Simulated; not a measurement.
A relaxed cell of Cd3HgO4 is given with its symmetry left out. The cell was found from a structure generator's guess, not taken from experiment.

The calculation used an electronic-structure code, DFT PBE, scalar-relativistic, plane waves, PAW. Cutoff 420 eV, Γ-centred mesh, Gaussian smearing, no spin polarisation.

```xyz
8
Lattice="3.3892 0.0000 0.0000 0.0000 3.3892 0.0000 0.0000 0.0000 9.6896" Properties=species:S:1:pos:R:3 pbc="T T T"
Cd    1.6946    1.6946    2.4574
Cd    0.0000    0.0000    4.8448
Cd    1.6946    1.6946    7.2322
Hg    0.0000    0.0000    0.0000
O     0.0000    0.0000    2.4838
O     1.6946    1.6946    4.8448
O     0.0000    0.0000    7.2058
O     1.6946    1.6946    0.0000
```

Formation energies are uncorrected and refer to the elements' standard structures at the same level (O₂ as a molecule). The references include crystalline Hg.

Question: What space group does it have?

Answer: P4/mmm (No. 123), with Cd and Hg ordered on rock salt sites. Conventional cell: a = 3.389 Å, c = 9.690 Å. Cd on a site of symmetry 4mm is surrounded by 6 O at 2.39–2.46 Å; Cd on a site of symmetry 4/mmm has 6 O at 2.36–2.40 Å; Hg is surrounded by 6 O at 2.40–2.48 Å; around O on a site of symmetry 4mm lie 5 Cd at 2.36–2.40 Å and 1 Hg at 2.48 Å; 2 more sites not described.

Question: How far does it lie from the elements in energy?

Answer: −0.78 eV/atom. A negative formation energy is needed for stability but isn't enough: competing phases decide.

Question: Is it a metal?

Answer: Yes, bands cross the Fermi level on the 12×12×4 mesh, though with few states there, as in a semimetal.

The last run used a 12×12×4 mesh (in the run's order of axes) for its 8-atom cell and Gaussian smearing of 0.10 eV. These runs have no spin–orbit coupling, which can matter for Hg. Symmetry constrained the relaxation, so the result can be a saddle point.

Wall time of the runs with 8 atoms in the input, where recorded: PBE single point, 3.8 s; PBE cell relaxation (2 runs), 32 to 84 s each. They ran on one thread of Intel Xeon 6975P-C (Granite Rapids). Launch command: `dft run input.yaml --threads 1 --pin off --max-ram 2560MiB --backend cpu --events-out ev --progress --plain --runs-dir out`. This isn't a like-for-like benchmark. The hosts were shared with other jobs. The program was a development build.
